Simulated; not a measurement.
# NiPt3: one candidate of a structure search, part 2 of 2

Where does this trial cell of NiPt3 go when cell and atoms are let free?

DFT PBE, scalar-relativistic, plane waves, PAW. Earlier steps stand in the parts before.

### Step 4. Relaxation on the finer mesh

The end of the coarse run is made exact in the group found at a tolerance of 0.06 Å and reduced to its primitive cell.

File input.yaml:

```yaml
crystal:
  lattice:
    - [2.7640900675, 0.0, 0.0]
    - [0.0, 2.7640900675, 0.0]
    - [0.0, 0.0, 7.5770360494]
  atoms:
    - { symbol: Ni, position: [0.0, 0.0, 0.0], spin: 0.89 }
    - { symbol: Pt, position: [0.5, 0.5, 0.229480848], spin: 0.27 }
    - { symbol: Pt, position: [0.0, 0.0, 0.5], spin: 0.27 }
    - { symbol: Pt, position: [0.5, 0.5, 0.770519152], spin: 0.27 }
basis:
  ecutwfc: 420
kpoints:
  mp_grid: { grid: [16, 16, 6] }
hamiltonian:
  xc: pbe
scf:
  occupations: { method: gaussian, width: 0.1 }
output:
  forces: true
  stress: true
  eigenvalues: true
  populations: true
  write_density: true
  write_potential: true
  elf: true
  volumetric_format: npy
magnetization:
  spin_polarized: true
relax:
  adjacent_minimum: "off"
  f_tol: 0.01
  max_steps: 80
  cell: { stress_tol: 0.05 }
```

Launch:

```
$ dft run input.yaml --threads 1 --pin off --max-ram 2560MiB --backend cpu --events-out ev --progress --plain --runs-dir out
```

Standard output:

```text
Warning: RAYON_NUM_THREADS=1 ignored (pool sized by the plan → 1); use --threads N
Engine: dft, x86_64-unknown-linux-gnu
Pseudopotentials: kind: paw
Pseudopotential: Ni, paw, valence charge 18, recommended cutoff 420 eV (normal), Ni.paw
Pseudopotential: Pt, paw, valence charge 18, recommended cutoff 420 eV (normal), Pt.paw
Functional definition: PBE
  parameter kappa = 0.804
  parameter beta = 0.06672455060314922
  exchange = pbe_x(kappa = kappa, mu = beta*pi^2/3)
  correlation = pbe_c(beta = beta)
Crystal: 4 atoms, lattice volume = 57.890 Å³
Basis set: ecut = 420 eV, 1173 PW (Γ), exchange–correlation on 40×40×108 points (8 copies of the dense FFT grid, shifted against one another)
Bands: 45, of which v1, the nominal top of the filled ones, is band 36 counted from 1 (35 counted from 0)
Symmetry: 16 space group operations
Space group: P4/mmm (ITA 123), of the structure as read, at distance tolerance 3.9e-5 Å
Magnetic group: BNS 123.339 (UNI 999), of the structure as read, at distance tolerance 3.9e-5 Å
k-points: 180 of 1536
Non-local potential: Ni, projectors of the file, l = 0: 3, l = 1: 2, l = 2: 3, l = 3: 1
Non-local potential: Pt, projectors of the file, l = 0: 3, l = 1: 2, l = 2: 2, l = 3: 1
PAW form: soft (Blöchl's): semilocal exchange-correlation on the pseudo side does not see the compensation charge
PAW one-centre angular grid: Ni, 590 points (default); XC on 64 Gauss nodes
PAW one-centre angular grid: Pt, 590 points (default); XC on 64 Gauss nodes
Initial density: superposition of atomic densities (chi_scale 0.1, normalization cell)
Starting moments: Σ|m| = 1.7 μB on 4 of 4 sites
Initial wavefunctions: pseudopotential atomic-orbital guess
Functional: x = pbe(κ = 0.804, μ = 0.2195149727645171), c = pbe(β = 0.06672455060314922)
SCF iter   1: F=—  HF=-43408.067644 eV  |F-HF|=—  |Δ(HF+E_count)|=         —  Δρ=4.58e-2 (↑4.18e-2 ↓4.58e-2)  dr2=6.53e0  dr2_m=3.76e-2  M=1.544 μB ∫|m|=1.572 μB  β_m=0.30  ethr=3.10e-3  ⟨swp⟩=5.7  Hψ=53102  notcnv=0  defer=219
Mixer restart at iter 1: flushing history
preconditioner: auto → Kerker (q_TF=auto, 2.829 Å⁻¹)  [metal: Δε(μ)=0.001 eV  Ē_g=9.535 eV  σ=0.100 eV  W_gap=0.01  n_scr=26 (ndim 8)  ℏωp=30.9 eV  f_vac=0.000  D(μ)=6.38/eV (n_scr^D=74)]
spin=Collinear: Kerker preconditioning applied to the charge; magnetization (m = ρ↑ − ρ↓) channel mixes plain (no charge-response kernel on spin).
SCF iter   2: F=—  HF=-43408.543676 eV  |F-HF|=—  |Δ(HF+E_count)|=   4.76e-1  Δρ=3.53e-2 (↑3.01e-2 ↓3.53e-2)  dr2=4.49e0  dr2_m=1.65e-2  M=1.515 μB ∫|m|=1.556 μB  β_m=0.65  ethr=3.10e-3  ⟨swp⟩=2.0  Hψ=21139  notcnv=0  defer=943
SCF iter   3: F=—  HF=-43409.015275 eV  |F-HF|=—  |Δ(HF+E_count)|=   4.72e-1  Δρ=1.12e-2 (↑1.12e-2 ↓8.47e-3)  dr2=5.24e-1  dr2_m=9.80e-3  M=1.441 μB ∫|m|=1.531 μB  β_m=0.82  ethr=3.10e-3  ⟨swp⟩=3.0  Hψ=27542  notcnv=0  defer=941
SCF iter   4: F=—  HF=-43409.039710 eV  |F-HF|=—  |Δ(HF+E_count)|=   2.44e-2  Δρ=1.02e-2 (↑9.41e-3 ↓1.02e-2)  dr2=2.72e-1  dr2_m=2.64e-4  M=1.453 μB ∫|m|=1.544 μB  β_m=0.66  ethr=7.28e-4  ⟨swp⟩=2.1  Hψ=32923  notcnv=0  defer=956
SCF iter   5: F=—  HF=-43408.977239 eV  |F-HF|=—  |Δ(HF+E_count)|=         —  Δρ=2.16e-2 (↑3.69e-3 ↓2.16e-2)  dr2=2.17e-1  dr2_m=5.79e-2  M=1.658 μB ∫|m|=1.758 μB  β_m=0.66  ethr=3.77e-4  ⟨swp⟩=2.1  Hψ=30029  notcnv=0  defer=956
Mixer restart at iter 5: flushing history
SCF iter   6: F=—  HF=-43409.046345 eV  |F-HF|=—  |Δ(HF+E_count)|=   6.91e-2  Δρ=1.08e-2 (↑1.08e-2 ↓9.16e-3)  dr2=1.23e-1  dr2_m=6.61e-4  M=1.621 μB ∫|m|=1.724 μB  β_m=0.56  ethr=3.01e-4  ⟨swp⟩=2.0  Hψ=34318  notcnv=0  defer=964
SCF iter   7: F=—  HF=-43409.000963 eV  |F-HF|=—  |Δ(HF+E_count)|=   4.54e-2  Δρ=1.24e-2 (↑1.83e-3 ↓1.24e-2)  dr2=8.27e-2  dr2_m=2.23e-2  M=1.711 μB ∫|m|=1.818 μB  β_m=0.68  ethr=1.71e-4  ⟨swp⟩=2.0  Hψ=31516  notcnv=0  defer=960
SCF iter   8: F=—  HF=-43409.001912 eV  |F-HF|=—  |Δ(HF+E_count)|=   9.49e-4  Δρ=3.18e-3 (↑9.12e-4 ↓3.18e-3)  dr2=7.93e-3  dr2_m=8.56e-4  M=1.724 μB ∫|m|=1.837 μB  β_m=0.63  ethr=1.15e-4  ⟨swp⟩=1.4  Hψ=19444  notcnv=0  defer=962
SCF iter   9: F=—  HF=-43409.000790 eV  |F-HF|=—  |Δ(HF+E_count)|=   1.12e-3  Δρ=7.66e-4 (↑2.22e-4 ↓7.66e-4)  dr2=2.65e-4  dr2_m=9.53e-5  M=1.719 μB ∫|m|=1.833 μB  β_m=0.81  ethr=1.10e-5  ⟨swp⟩=1.9  Hψ=17288  notcnv=0  defer=962
SCF iter  10: F=—  HF=-43409.000723 eV  |F-HF|=—  |Δ(HF+E_count)|=   6.70e-5  Δρ=3.25e-4 (↑2.79e-5 ↓3.25e-4)  dr2=7.44e-5  dr2_m=1.48e-5  M=1.716 μB ∫|m|=1.831 μB  β_m=0.75  ethr=3.68e-7  ⟨swp⟩=2.0  Hψ=24712  notcnv=0  defer=962
SCF iter  11: F=—  HF=-43409.000679 eV  |F-HF|=—  |Δ(HF+E_count)|=   4.37e-5  Δρ=1.25e-4 (↑1.26e-5 ↓1.25e-4)  dr2=1.18e-5  dr2_m=2.12e-6  M=1.717 μB ∫|m|=1.832 μB  β_m=0.87  ethr=1.03e-7  ⟨swp⟩=1.0  Hψ=16202  notcnv=0  defer=962
SCF iter  12: F=—  HF=-43409.000679 eV  |F-HF|=—  |Δ(HF+E_count)|=   6.90e-7  Δρ=3.88e-5 (↑4.33e-6 ↓3.88e-5)  dr2=1.12e-6  dr2_m=1.89e-7  M=1.717 μB ∫|m|=1.833 μB  β_m=0.93  ethr=1.64e-8  ⟨swp⟩=1.0  Hψ=16202  notcnv=0  defer=962
SCF iter  13: F=—  HF=-43409.000679 eV  |F-HF|=—  |Δ(HF+E_count)|=   5.41e-8  Δρ=6.52e-6 (↑1.57e-6 ↓6.52e-6)  dr2=4.02e-8  dr2_m=3.62e-9  M=1.718 μB ∫|m|=1.833 μB  β_m=0.95  ethr=1.55e-9  ⟨swp⟩=1.4  Hψ=16457  notcnv=0  defer=962
SCF iter  14: F=-43409.000679 eV  HF=-43409.000679 eV  |F-HF|=1.84e-8  |Δ(HF+E_count)|=   1.85e-9  Δρ=4.48e-6 (↑7.76e-7 ↓4.48e-6)  dr2=1.97e-8  dr2_m=2.03e-9  M=1.718 μB ∫|m|=1.833 μB  ethr=5.58e-11  ⟨swp⟩=11.0  Hψ=102620  notcnv=0
SCF 1 converged in 14 iterations: F = -43409.000679 eV  dr2 = 1.97e-8
relax step   1: F+E_penalty+E_count = -43409.00067874 eV  Δ(F+E_penalty+E_count) = +0.000e0 eV  max|allowed force component| = 2.858e-3 eV/Å  Δτ_max = 0.0000 Å  P = +1.087 GPa  Ω = 57.890 Å³  (14 SCF iters, dr2 threshold 1.00e-7 eV, accepted)
[... 17 lines left out ...]
relax step   2: F+E_penalty+E_count = -43408.99966515 eV  Δ(F+E_penalty+E_count) = +1.014e-3 eV  max|allowed force component| = 7.748e-2 eV/Å  Δτ_max = 0.0056 Å  P = -1.254 GPa  Ω = 58.486 Å³  energy of the carried Pulay correction = -2.644e-4 eV  (9 SCF iters, dr2 threshold 4.00e-7 eV, rejected (line search))
[... 20 lines left out ...]
relax step   3: F+E_penalty+E_count = -43409.00154037 eV  Δ(F+E_penalty+E_count) = -8.616e-4 eV  max|allowed force component| = 1.028e-2 eV/Å  Δτ_max = 0.0002 Å  P = +0.069 GPa  Ω = 58.147 Å³  energy of the carried Pulay correction = -1.139e-4 eV  (16 SCF iters, accepted)
[... 14 lines left out ...]
relax step   4: F+E_penalty+E_count = -43409.00155997 eV  Δ(F+E_penalty+E_count) = -1.960e-5 eV  max|allowed force component| = 2.826e-3 eV/Å  Δτ_max = 0.0007 Å  P = -0.011 GPa  Ω = 58.169 Å³  energy of the carried Pulay correction = -1.233e-4 eV  (10 SCF iters, dr2 threshold 5.82e-8 eV, accepted)
[... 17 lines left out ...]
relax step   5: F+E_penalty+E_count = -43409.00167730 eV  Δ(F+E_penalty+E_count) = -1.173e-4 eV  max|allowed force component| = 2.828e-3 eV/Å  Δτ_max = 0.0000 Å  P = -0.014 GPa  Ω = 58.169 Å³  stress off target by 3.48e-2 GPa  SCF on the basis re-selected at this cell (its energy is not comparable with the rows above)  (13 SCF iters)
basis re-selected at this cell: Δ(F+E_penalty+E_count) = -1.173e-4 eV, ΔP = -0.002 GPa vs the last step (what re-selecting the basis moved, of the pressure what is left beyond the Pulay correction that the steps carried, after the strain that the cell walked since its last selection, with what the two solves' SCF thresholds leave and, on support functions, any second-order correction that the steps lacked; it is no measure of the basis error at this ecutwfc). This SCF's stress stands 3.48e-2 GPa from its target on what of the cell is left free (relax.cell.stress_tol is 5.00e-2 GPa) and its largest allowed force component is 2.83e-3 eV/Å (relax.f_tol is 1.00e-2 eV/Å): within both
SCF converged after 13 iterations
Magnetization: 1.7379 μB (36.8689 up, 35.1311 down)
Absolute magnetization: 1.8555 μB (∫|ρ↑−ρ↓|, with the PAW one-centre terms)
Spin contamination: 0.0307 ħ² per cell (⟨S²⟩ above its minimum at these occupations)
Per-site moments (μB) at R_I (Å): [(0.8727879014360137, 1.0812094930773213), (0.34113042264586324, 1.0812094930773213), (0.2199410093163624, 1.1412498712539574), (0.3411304226458633, 1.0812094930773213)]
Free energy (F): -43409.001677 eV
Harris-Foulkes:  -43409.001677 eV  (|F-HF|=7.28e-12)
Internal energy: -43408.975901 eV  (E = F + TS)
E sigma→0 (E₀):  -43408.988789 eV
Entropy (-TS):   -0.025777 eV (-6.444 meV/atom)
Fermi energy:    21.316061 eV
--- Per-component energies (eV) ---
  E_band       = -712.583027
  E_kinetic    = 2192.575494
  E_local      = -8299.112904  (includes V_loc(G=0)·N_el)
  E_nonlocal   = 1236.773467
  E_hartree    = 3283.410623
  E_xc         = -869.500586
  E_vxc        = -1017.000866  (∫ρ·V_xc dr)
  E_paw        = -29992.801297  (= ΣΔE_a)
  E_vpaw       = -1392.640572  (= ΣTr[D̂ρ^β])
  E_aug_tail   = 0.001091  (compensation charges beyond the density's cutoff)
  E_ewald      = -10960.321789
  E_smearing   = -0.025777  (= −TS)
  E_closure    = -0.000000  (closes the sum)
  Σ components = -43409.001677   (vs F -43409.001677, Δ=0.00e0)
--- Forces (eV/Å), atoms counted from 1 ---
  atom   1  Ni     0.00000000    -0.00000000     0.00000000
  atom   2  Pt     0.00000000     0.00000000     0.00282828
  atom   3  Pt     0.00000000     0.00000000     0.00000000
  atom   4  Pt     0.00000000     0.00000000    -0.00282828
  max |Σ_I F_I| component: 1.38e-30 eV/Å
--- Stress (GPa, compression-positive) ---
       -0.034759       0.000000       0.000000
        0.000000      -0.034759       0.000000
        0.000000       0.000000       0.028927
  P = ⅓ Tr σ = -0.0135 GPa (-0.135 kbar)
--- Band table (eV; the first three rows and the last of 360) ---
  k-point 0 ↑: bands = ["-82.3757", "-77.1365", "-77.1357", "-76.9554", "-42.8641", "-42.6913", "-42.6913", "-31.4218", "-31.3578", "-31.2787", "-31.2787", "-31.2685", "-31.2685", "-31.1204", "-31.0654", "-31.0654", "11.6658", "14.0107", "14.4356", "15.2023", "15.6518", "16.0071", "16.7368", "18.0126", "18.0126", "18.6917", "18.7536", "18.9951", "19.2433", "19.2433", "19.3401", "19.3401", "19.5125", "20.0953", "20.4167", "20.5241", "21.2026", "21.4100", "21.4100", "23.9334", "30.5901", "32.7496", "32.7496", "37.0597", "37.5229"]
[... 3 lines left out ...]
--- Relaxed structure (4 steps of the walk, 3 accepted, 1 SCFs on fresh bases) ---
  F+E_penalty+E_count = -43409.00167730 eV   max|allowed force component| = 2.828e-3 eV/Å   (the final SCF, on the basis selected at the relaxed cell)
  cell:  # Å, volume = 58.1692 Å³
    - [2.766666354555048, -3.440314188790194e-35, 0.0]
    - [-3.440314188790194e-35, 2.766666354555048, 0.0]
    - [0.0, 0.0, 7.599404147155274]
  atoms:
    - { symbol: Ni, position: [1.1907658947160573e-37, -1.8712035488395184e-37, -3.577263475509526e-21] }
    - { symbol: Pt, position: [0.5, 0.5, 0.22954753640339717] }
    - { symbol: Pt, position: [-1.5309847217777878e-37, 5.10328240592596e-38, 0.5] }
    - { symbol: Pt, position: [0.5, 0.5, 0.7704524635966028] }
--- Löwdin populations: 4 sites ---
  site symbol       q [e]    m [muB]
     0     Ni     17.5868     0.8500
     1     Pt     17.9320     0.3566
     2     Pt     17.9027     0.2188
     3     Pt     17.9320     0.3566
  spilling = 0.008980 (of n_electrons = 72.000000)
```

Run time: 2.5 min. Hardware: 1 thread of AMD EPYC 9R45 (Zen 5), shared host; peak memory 0.92 GiB.

Step by step:

| step | E - E(step 1) (eV/cell) | largest force component (eV/Å) | pressure (GPa) | volume (Å³) |
| --- | --- | --- | --- | --- |
| 1 | 0.0000 | 0.0029 | 1.09 | 57.89 |
| 2 | 0.0010 | 0.0775 | -1.25 | 58.49 |
| 3 | -0.0009 | 0.0103 | 0.07 | 58.15 |
| 4 | -0.0009 | 0.0028 | -0.01 | 58.17 |
| 5 | -0.0010 | 0.0028 | -0.01 | 58.17 |

Step 1 is the start. Step 5 repeats the geometry before it on a plane-wave basis chosen anew for that cell, so its energy need not be comparable with the rows above. Step 2 was tried and not accepted.

|  | before | after | change |
| --- | --- | --- | --- |
| a (Å) | 2.764 | 2.767 | +0.1 % |
| b (Å) | 2.764 | 2.767 | +0.1 % |
| c (Å) | 7.577 | 7.599 | +0.3 % |
| volume (Å³/atom) | 14.47 | 14.54 | +0.5 % |
| shortest distance (Å) | 2.616 | 2.621 | +0.2 % |
| space group (0.01 Å) | P4/mmm | P4/mmm | same |

Forces and stress were held to the start's 16 operations: a distortion of lower symmetry was not tested.

By site:

```csv
atom,moment in the atom's sphere (μB),Löwdin electrons
Ni1,0.87,17.59
Pt2,0.34,17.93
Pt3,0.22,17.90
Pt4,0.34,17.93
```

The Löwdin counts miss 0.65 of the 72 electrons, which the atomic orbitals do not span, so they are no charges.

Density in a lattice plane of the grid's cell (edges 2.77 and 7.60 Å, at 0.000 of the third edge), which holds Ni and Pt.

Values in e/Å³, 12 rows by 6 columns:
```
 3.68  1.24  0.31  0.23  0.31  1.24
 0.20  0.22  0.28  0.32  0.28  0.22
 0.14  0.18  0.29  0.36  0.29  0.18
 0.33  0.29  0.25  0.25  0.25  0.29
 4.75  2.46  0.54  0.27  0.54  2.46
11.95  7.53  1.31  0.38  1.31  7.53
 4.75  2.46  0.54  0.27  0.54  2.46
 0.33  0.29  0.25  0.25  0.25  0.29
 0.14  0.18  0.29  0.36  0.29  0.18
 0.20  0.22  0.28  0.32  0.28  0.22
 3.68  1.24  0.31  0.23  0.31  1.24
60.59 12.13  0.64  0.23  0.64 12.13
```
Columns run along the first of these edges and rows up along the second, over one cell in 6 and 12 even steps from the bottom left corner. Atoms in the plane (fractional): Ni at (0.00, 1.00), Pt at (1.00, 0.50).

ELF in the same plane.

Values, 12 rows by 6 columns:
```
0.33 0.20 0.18 0.26 0.18 0.20
0.16 0.20 0.28 0.30 0.28 0.20
0.14 0.18 0.26 0.29 0.26 0.18
0.23 0.23 0.24 0.24 0.24 0.23
0.61 0.48 0.26 0.25 0.26 0.48
0.66 0.65 0.36 0.30 0.36 0.65
0.61 0.48 0.26 0.25 0.26 0.48
0.23 0.23 0.24 0.24 0.24 0.23
0.14 0.18 0.26 0.29 0.26 0.18
0.16 0.20 0.28 0.30 0.28 0.20
0.33 0.20 0.18 0.26 0.18 0.20
0.73 0.43 0.20 0.19 0.20 0.43
```
Columns run along the first of these edges and rows up along the second, over one cell in 6 and 12 even steps from the bottom left corner. Atoms in the plane (fractional): Ni at (0.00, 1.00), Pt at (1.00, 0.50).

Both are smooth fields of the valence electrons: close to the nuclei they are not physical.

Spin density (up less down) in a lattice plane of the grid's cell (edges 2.77 and 7.60 Å, at 0.000 of the third edge), which holds Ni and Pt.

Ten even steps from ' ' (-0.01 e/Å³) to '@' (3.66 e/Å³):
```
::..          ..
                
                
                
                
                
                
                
                
                
                
                
                
                
                
                
                
                
::..          ..
@@::          ::
```
Columns run along the first of these edges and rows up along the second, over one cell in 8 and 20 even steps from the bottom left corner. Atoms in the plane (fractional): Ni at (0.00, 1.00), Pt at (1.00, 0.50).

### Step 5. Changed: pseudopotentials.kind nc, occupations.method methfessel_paxton, occupations.width 0.3, mixing.algorithm anderson, mixing.beta 0.1

File input.yaml:

```yaml
crystal:
  lattice:
    - [2.7666663546, 0.0, 0.0]
    - [0.0, 2.7666663546, 0.0]
    - [0.0, 0.0, 7.5994041472]
  atoms:
    - { symbol: Ni, position: [0.0, 0.0, 0.0], spin: 0.89 }
    - { symbol: Pt, position: [0.5, 0.5, 0.2295475364], spin: 0.27 }
    - { symbol: Pt, position: [0.0, 0.0, 0.5], spin: 0.27 }
    - { symbol: Pt, position: [0.5, 0.5, 0.7704524636], spin: 0.27 }
basis:
  ecutwfc: 420
kpoints:
  mp_grid: { grid: [16, 16, 6] }
hamiltonian:
  xc: pbe
  pseudopotentials: { kind: nc }
scf:
  occupations: { method: methfessel_paxton, width: 0.3 }
  mixing: { algorithm: anderson, beta: 0.1 }
output:
  forces: true
  eigenvalues: true
  stress: true
magnetization:
  spin_polarized: true
```

Launch:

```
$ dft run input.yaml --threads 1 --pin off --max-ram 2560MiB --backend cpu --events-out ev --progress --plain --runs-dir out
```

Standard output, cut to the lines that bear on the results:

```text
Warning: basis.ecutwfc = 420 eV is below the records' recommended 1400 eV, and the density's cutoff is lower with it unless basis.ecutrho_ratio is high enough to keep the records' density cutoff: compare with a run at a higher cutoff
Warning: RAYON_NUM_THREADS=1 ignored (pool sized by the plan → 1); use --threads N
[...]
Pseudopotentials: kind: nc
Pseudopotential: Ni, nc, valence charge 18, recommended cutoff 1400 eV (normal), Ni.nc.paw
Pseudopotential: Pt, nc, valence charge 18, recommended cutoff 1142.878222 eV (normal), Pt.nc.paw
Functional definition: PBE
[...]
Crystal: 4 atoms, lattice volume = 58.169 Å³
Basis set: ecut = 420 eV, 1173 PW (Γ), exchange–correlation on 40×40×108 points (8 copies of the dense FFT grid, shifted against one another)
Bands: 45, of which v1, the nominal top of the filled ones, is band 36 counted from 1 (35 counted from 0)
Symmetry: 16 space group operations
Space group: P4/mmm (ITA 123), of the structure as read, at distance tolerance 3.9e-5 Å
[...]
SCF converged after 35 iterations
Magnetization: 1.6613 μB (36.8306 up, 35.1694 down)
Absolute magnetization: 1.7605 μB (∫|ρ↑−ρ↓|)
Spin contamination: 0.0362 ħ² per cell (⟨S²⟩ above its minimum at these occupations)
Per-site moments (μB) at R_I (Å): [(0.979069460297748, 1.0812094930828386), (0.27794843194199814, 1.0812094930828386), (0.1520830342701952, 1.1412498712725), (0.2779484319419984, 1.0812094930828389)]
Free energy (F): -15018.558854 eV
[...]
E sigma→0 (E₀):  -15018.559145 eV
Entropy (-TS):   0.001165 eV (0.291 meV/atom)
Fermi energy:    22.479338 eV
[...]
--- Forces (eV/Å), atoms counted from 1 ---
  atom   1  Ni     0.00000000    -0.00000000     0.00000000
  atom   2  Pt    -0.00000000     0.00000000    -0.95016911
  atom   3  Pt    -0.00000000    -0.00000000     0.00000000
  atom   4  Pt     0.00000000     0.00000000     0.95016911
[...]
--- Stress (GPa, compression-positive) ---
      -13.513861      -0.000000       0.000000
       -0.000000     -13.513861      -0.000000
        0.000000      -0.000000     -10.019344
  P = ⅓ Tr σ = -12.3490 GPa (-123.490 kbar)
--- Band table (eV; the first three rows and the last of 360) ---
[...]
```

It took 56 s on 1 thread of AMD EPYC 9R45 (Zen 5), shared host; peak memory 0.7 GiB.

| run | ending | energy change | pressure (GPa) | gap (eV) | abs. moment (μB) | force (eV/Å) | cycles | time |
| --- | --- | --- | --- | --- | --- | --- | --- | --- |
| step 4 | converged | - | 0.0 | 0.00 | 1.86 | 0.00 | - | 2.5 min |
| variant | converged | not comparable | -12.3 | 0.00 | 1.76 | 0.95 | 35 | 56 s |

After a change of potentials the difference of the totals has no physical meaning; the pressure goes from 0.0 to -12.3 GPa, the absolute moment goes from 1.86 to 1.76 μB and the largest force goes from 0.00 to 0.95 eV/Å. The smearing changed too. The cutoff is far under what these potentials recommend, so these values carry a basis error that can be large.

### Step 6. Summary of results

What follows sums up all 2 parts.

```
                              quantity                                                                      value
symmetry at the end (tolerance 0.05 Å)                                               space group P4/mmm (No. 123)
                     conventional cell  a = 2.767 Å, b = 2.767 Å, c = 7.599 Å, α = 90.00°, β = 90.00°, γ = 90.00°
                                volume                                                              14.54 Å³/atom
              energy over the elements                                                              -0.05 eV/atom
                       gap on the mesh                                                               none (metal)
                          total moment                                                               1.74 μB/cell
```

In words: The space group P4/mmm (No. 123) is kept, at nearly the size of the first guess. A negative formation energy is needed for stability but isn't enough; other structures and compounds were not set against it here. No finished test with a distortion of lower symmetry is shown, so the end may be a saddle point. Spin-orbit coupling is left out for Pt. Other magnetic orders were not searched.
